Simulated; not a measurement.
The system is MgI2.

```
I Mg
1.0
     4.14000    0.00000    0.00000
    -2.07000    3.58535    0.00000
     0.00000    0.00000    6.88000
I Mg
2 1
Direct
  0.66667 0.33333 0.75000
  0.33333 0.66667 0.25000
  0.00000 0.00000 0.00000
```

Base run:

| Quantity | Value |
| --- | --- |
| Program | unnamed code |
| Functional | LDA |
| Potentials or basis | all-electron LAPW, scalar-relativistic |
| Cutoff | 154 eV (chosen from the basis error) |
| Basis error allowed | 0.002 eV/atom |
| k mesh | 8 × 8 × 4 |
| Occupations | fermi-dirac, width 0.05 eV |
| Spin | no spin polarisation |

Its results: band gap on the k mesh 3.33 eV, indirect (least direct gap 3.37 eV); pressure -2.0 GPa; largest force 0.373 eV/Å.

**Question.** The run is repeated on the same cell with these changes: functional from LDA to PBE. What comes out?

**Answer.** Band gap on the k mesh 3.49 eV, indirect (least direct gap 3.64 eV); pressure 0.7 GPa; largest force 0.246 eV/Å.

PBE binds less tightly than LDA, so the same cell stands under more pressure.

Caveats: spin-orbit coupling is left out, which moves the levels of the heavy elements; the cell's inner coordinates are idealised or old, which leaves forces on the atoms; this functional lacks dispersion, which binds the layers, so the pressure and a relaxed spacing across them are unreliable (some runs).

Wall times with 3 atoms in the input: LDA band structure, 11 s; PBE band structure, 12 s. They ran on 2 threads of Arm Neoverse V1. Launch command: `dft run input.yaml --threads 2 --pin off --max-ram 6144MiB --backend cpu --events-out ev --progress --plain --runs-dir out`. Each time covers all that its run computed. The hosts were shared, and the program was a development build.
